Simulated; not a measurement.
**P started in the widest void in zincblende BP, 65 atoms, charge −2**

All numbers come from an electronic-structure code (PAW, plane waves, no spin–orbit coupling) at the single k point (¼, ¼, ¼) without its symmetry partners. The atoms were relaxed with PBEsol in a fixed cell; other functionals are single points on those atoms unless said otherwise. The valence top and gap of the host come from its small cell on a dense mesh, with the band extrema sought between the mesh points, lined up by the mean potential, PBEsol gap 1.11 eV, r²SCAN gap 1.39 eV. The charge correction uses an assumed dielectric constant of 11.0.

Cell: a = 9.040 Å, b = 9.040 Å, c = 9.040 Å, α = 90.00°, β = 90.00°, γ = 90.00°.

Nearest atoms after relaxation, from the placed atom (for vacancies from the middle of the vacant sites): B at 1.86 Å, B at 1.90 Å, P at 2.01 Å, P at 2.44 Å, P at 2.50 Å, B at 2.68 Å, B at 2.71 Å, P at 2.78 Å.

Chemical potentials μ are those of reference phases of the elements at zero temperature by the same functional (the usual solids, diamond for C, grey Sn, and the molecules H2, N2, O2, F2, Cl2, Br2 and S8).

| functional | E(defect) − E(host) − Σ nμ + q·E_VBM (eV) | monopole (eV) | alignment (eV) | formation energy at E_F = VBM (eV) | moment (μB) | wall time, shared host |
| --- | --- | --- | --- | --- | --- | --- |
| PBEsol | 9.38 | 0.82 | -0.43 | 9.77 | 1.0 | 57 s on NVIDIA H100 (relaxation) |

(1) Estimate the formation energy and moment that r²SCAN gives on these atoms.

(2) How does the monopole term follow by hand for this cubic cell?

r²SCAN one-electron levels near the gap (the ten most localised at most), from the host's valence top, not corrected for the charge's images:

| level (eV) | spin | filling | atoms sharing it | element of the atom with most weight |
| --- | --- | --- | --- | --- |
| 0.07 | up | 1.00 | 11.6 | P |
| 0.09 | down | 1.00 | 11.6 | P |
| 0.53 | up | 1.00 | 10.9 | P |
| 0.57 | down | 1.00 | 10.9 | P |
| 1.63 | up | 1.00 | 60.5 | spread |

The charge may sit partly in a band of the host, at the cell's one k point and not at the band edge; then the formation energy is too high and the charge correction doesn't apply as it stands.

All elements are taken at their own reference at once; growth conditions shift these energies, within the limits that competing phases set.

One k point and a cell of this size can leave errors of several tenths of an eV in such numbers.

Answers

(1) 11.21 eV at E_F = VBM (10.81 eV before the monopole term 0.82 eV and the alignment -0.42 eV), moment 1.0 μB.

(2) q²·α·e²/(4πε₀)/(2εL) with the Madelung constant α = 2.837 and e²/4πε₀ = 14.40 eV·Å: 4 × 2.837 × 14.40 / (2 × 11.0 × 9.040) = 0.82 eV.
